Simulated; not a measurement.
Computed with an electronic-structure code, DFT PBE, scalar-relativistic, plane waves, PAW. Settings: cutoff 420 eV, Γ-centred meshes spaced at most about 0.3 Å⁻¹ (2π included), Gaussian smearing. No spin polarisation.

These are static total energies at zero pressure.

Compare these two cells of Lu₂NiO₄, each relaxed at this level.

A.

Space group C2/c (No. 15). a = 8.182 Å, b = 7.565 Å, c = 6.262 Å, α = 90.00°, β = 107.23°, γ = 90.00°
```
atom  site  symmetry       x       y       z
  Lu    8f         1  0.2017  0.3151  0.7295
  Ni    4a        -1  0.0000  0.0000  0.0000
   O    8f         1  0.0645  0.7575  0.4857
   O    8f         1  0.7351  0.4346  0.0682
```

B.

Space group P4/mmm (No. 123). a = 5.265 Å, b = 5.265 Å, c = 3.028 Å, α = 90.00°, β = 90.00°, γ = 90.00°
```json
{"atom": "Lu", "site": "2e", "symmetry": "mmm.", "x": "0.0000", "y": "0.5000", "z": "0.5000"}
{"atom": "Ni", "site": "1a", "symmetry": "4/mmm", "x": "0.0000", "y": "0.0000", "z": "0.0000"}
{"atom": "O", "site": "4j", "symmetry": "m.2m", "x": "0.2469", "y": "0.2469", "z": "0.0000"}
```

Question: Which form is favoured at zero pressure, and by what margin per atom?

Answer: A is lower, by 130 meV/atom. A has space group C2/c (No. 15), 13.2 Å³/atom and a gap of 0.65 eV on its mesh; B has space group P4/mmm (No. 123), 12.0 Å³/atom and a gap of 0.71 eV. Counting O atoms around Lu and Ni (those within 1.25 times the shortest such distance or 1.15 times the sum of covalent radii), A has Lu 6, Ni 4 and B has Lu 8, Ni 4. The lower one is the more open, so pressure narrows the difference. Origin: A, invented, then shaken at random and relaxed again; B, invented.

Kohn–Sham gaps at this level usually fall short of measured ones. No Hubbard U is applied to the 3d shell of Ni. Cells relaxed within their symmetry can be saddle points.
